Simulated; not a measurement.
An input:

```yaml
crystal:
  lattice:
    - [-2.94828207, 2.9504023635, 1.5888172581]
    - [2.9504023635, -2.94828207, 1.5888172581]
    - [2.9460530966, 2.9460530966, -1.5849306443]
  atoms:
    - { symbol: Sn, position: [2.51474e-05, 0.9999748526, 0.0] }
    - { symbol: Sn, position: [0.7499748526, 0.2500251474, 0.5] }
hamiltonian:
  xc: r2scan
  pseudopotentials:
    kind: paw_fr
    paw:
      Sn: "pseudopotentials/Sn.paw"
basis:
  ecutwfc: 500
  fft_grid_basis: typed
kpoints:
  mp_grid: { grid: [11, 11, 8], shift: [0, 0, 0] }
magnetization:
  noncollinear: true
  spin_orbit: true
scf:
  occupations: { method: fermi_dirac, width: 0.1 }
```

Terminal output

```
Engine: dft, x86_64-unknown-linux-gnu
Pseudopotentials: kind: paw_fr
Pseudopotential: Sn, paw_fr, valence charge 14, recommended cutoff 500 eV (meta_gga) 
Functional definition: r2SCAN
  parameter k0 = 0.174
  parameter k1 = 0.065
  parameter a1 = 4.9479
  exchange = r2scan_x(k0 = k0, k1 = k1, a1 = a1)
  correlation = r2scan_c
non-collinear run that drives no moment, with spin-orbit: no starting moment large enough to seed its density (crystal.atoms[].spin), no starting occupations that ask for one, no magnetisation constraint and no magnetic field, so the semilocal B_xc is pinned to zero
Crystal: 2 atoms, lattice volume = 55.240 Å³
Basis set: ecut = 500 eV, 1389 PW (Γ), exchange–correlation on 144×144×144 points (64 copies of the dense FFT grid, shifted against one another)
Bands: 36, of which v1, the nominal top of the filled ones, is band 28 counted from 1 (27 counted from 0)
Symmetry: 4 space group operations + 4 with time reversal
Magnetic group: BNS 15.86 (UNI 93), of the structure as read, at distance tolerance 3.8e-5 Å
k-points: 270 of 968
Projection manifold: j_resolved (fully-relativistic pseudo-atomic orbitals)
Non-local potential: Sn, projectors of the file, l = 0: 2, l = 1: 4, l = 2: 4, l = 3: 4
PAW form: soft (Blöchl's): semilocal exchange-correlation on the pseudo side does not see the compensation charge
PAW frozen core: Sn, regenerated for the run's functional (the file was generated under x = pbe(κ = 0.804, μ = 0.2195149727645171), c = pbe(β = 0.06672455060314922))
PAW one-centre angular grid: Sn, 590 points (default); XC on 273 of its mesh's 2787 points in the sphere
Initial density: superposition of atomic densities (chi_scale 0.1, normalization cell)
Initial wavefunctions: pseudopotential atomic-orbital guess
Functional: x = r2scan, c = r2scan; τ floored in thin density (d = 2e-4 eV/Å³)
iter 1 solved again at ethr=3.22e-4 eV; its pass at ethr=3.10e-3 eV (dr2=9.02e-2 eV) is discarded
SCF iter   1: F=—  HF=-12056.552521 eV  |F-HF|=—  |Δ(HF+E_count)|=         —  Δρ=1.56e-2  dr2=9.17e-2  dr2_τ=4.51e-4  dr2_m=0.00e0 (ungated)  ethr=3.22e-4  |M|=0.00e0 ∫|m|=0.00e0 μB  |m|>n=0.0e0 m-floor=0.0e0 τ_xc=0.0e0  β_m=0.30  ⟨swp⟩=1.2  Hψ=32566  notcnv=0
spin=Noncollinear: Kerker preconditioning applied to the charge; magnetization (m_x, m_y, m_z) channels mix plain (no charge-response kernel on spin).
SCF iter   2: F=—  HF=-12056.609716 eV  |F-HF|=—  |Δ(HF+E_count)|=   5.72e-2  Δρ=1.31e-2  dr2=6.16e-2  dr2_τ=2.45e-4  dr2_m=0.00e0 (ungated)  ethr=3.22e-4  |M|=0.00e0 ∫|m|=0.00e0 μB  |m|>n=0.0e0 m-floor=0.0e0 τ_xc=0.0e0  β_m=0.65  ⟨swp⟩=2.4  Hψ=6484  notcnv=0
SCF iter   3: F=—  HF=-12056.640138 eV  |F-HF|=—  |Δ(HF+E_count)|=   3.04e-2  Δρ=1.60e-3  dr2=1.05e-3  dr2_τ=1.75e-5  dr2_m=0.00e0 (ungated)  ethr=2.20e-4  |M|=0.00e0 ∫|m|=0.00e0 μB  |m|>n=0.0e0 m-floor=0.0e0 τ_xc=0.0e0  β_m=0.74  ⟨swp⟩=3.0  Hψ=9721  notcnv=0
SCF iter   4: F=—  HF=-12056.641130 eV  |F-HF|=—  |Δ(HF+E_count)|=   9.91e-4  Δρ=6.73e-4  dr2=2.20e-4  dr2_τ=3.02e-7  dr2_m=0.00e0 (ungated)  ethr=3.76e-6  |M|=0.00e0 ∫|m|=0.00e0 μB  |m|>n=0.0e0 m-floor=0.0e0 τ_xc=0.0e0  β_m=0.87  ⟨swp⟩=2.0  Hψ=6089  notcnv=0
SCF iter   5: F=—  HF=-12056.641301 eV  |F-HF|=—  |Δ(HF+E_count)|=   1.71e-4  Δρ=1.22e-4  dr2=9.81e-6  dr2_τ=2.59e-8  dr2_m=0.00e0 (ungated)  ethr=7.85e-7  |M|=0.00e0 ∫|m|=0.00e0 μB  |m|>n=0.0e0 m-floor=0.0e0 τ_xc=0.0e0  β_m=0.94  ⟨swp⟩=3.0  Hψ=8968  notcnv=0
SCF iter   6: F=—  HF=-12056.641313 eV  |F-HF|=—  |Δ(HF+E_count)|=   1.16e-5  Δρ=5.47e-5  dr2=2.14e-6  dr2_τ=3.12e-9  dr2_m=0.00e0 (ungated)  ethr=3.50e-8  |M|=0.00e0 ∫|m|=0.00e0 μB  |m|>n=0.0e0 m-floor=0.0e0 τ_xc=0.0e0  β_m=0.97  ⟨swp⟩=2.4  Hψ=8179  notcnv=0
SCF iter   7: F=-12056.641314 eV  HF=-12056.641314 eV  |F-HF|=4.54e-8  |Δ(HF+E_count)|=   1.09e-6  Δρ=8.74e-6  dr2=5.11e-8  dr2_τ=1.16e-10  dr2_m=0.00e0 (ungated)  ethr=3.57e-10  |M|=0.00e0 ∫|m|=0.00e0 μB  |m|>n=0.0e0 m-floor=0.0e0 τ_xc=0.0e0  ⟨swp⟩=1.5  Hψ=12144  notcnv=0
SCF 1 converged in 7 iterations: F = -12056.641314 eV  dr2 = 5.11e-8
SCF converged after 7 iterations
Magnetization: |M| = 0.0000 μB,  M = (+0.0000, +0.0000, +0.0000) μB
Absolute magnetization: 0.0000 μB (∫|m|)
  site 0: m = (+0.0000, +0.0000, +0.0000) μB, |m| = 0.0000 μB  (R = 1.26 Å)
  site 1: m = (+0.0000, +0.0000, +0.0000) μB, |m| = 0.0000 μB  (R = 1.26 Å)
Free energy (F): -12056.641314 eV
Harris-Foulkes:  -12056.641314 eV  (|F-HF|=4.54e-8)
Internal energy: -12056.613366 eV  (E = F + TS)
E sigma→0 (E₀):  -12056.627340 eV
Entropy (-TS):   -0.027948 eV (-13.974 meV/atom)
Fermi energy:    10.371800 eV
--- Per-component energies (eV) ---
  E_band       = -188.796403
  E_kinetic    = 372.787255
  E_local      = -1725.229852  (includes V_loc(G=0)·N_el)
  E_nonlocal   = -65.300238
  E_hartree    = 1076.128318
  E_xc         = -749.842348
  E_vxc        = -209.053194  (∫ρ·V_xc dr)
  E_paw        = -8298.000921  (= ΣΔE_a)
  E_vpaw       = -727.555696  (= ΣTr[D̂ρ^β])
  E_aug_tail   = -0.000001  (compensation charges beyond the density's cutoff)
  E_vtau       = 13.304790  (kinetic-family band-sum trace: ∫τ·v_τ [+ j·A + Jᵃ·Aᵃ] dr)
  E_ewald      = -2668.647297
  E_core_change = 1.491718  (= ΣΔE_core)
  E_smearing   = -0.027948  (= −TS)
  E_closure    = -0.000000  (closes the sum)
  Σ components = -12056.641314   (vs F -12056.641314, Δ=0.00e0)
```

Cost: the run behind this (2 atoms in its input) needed 2.7 min on one thread (processor not recorded). The program was a development build.
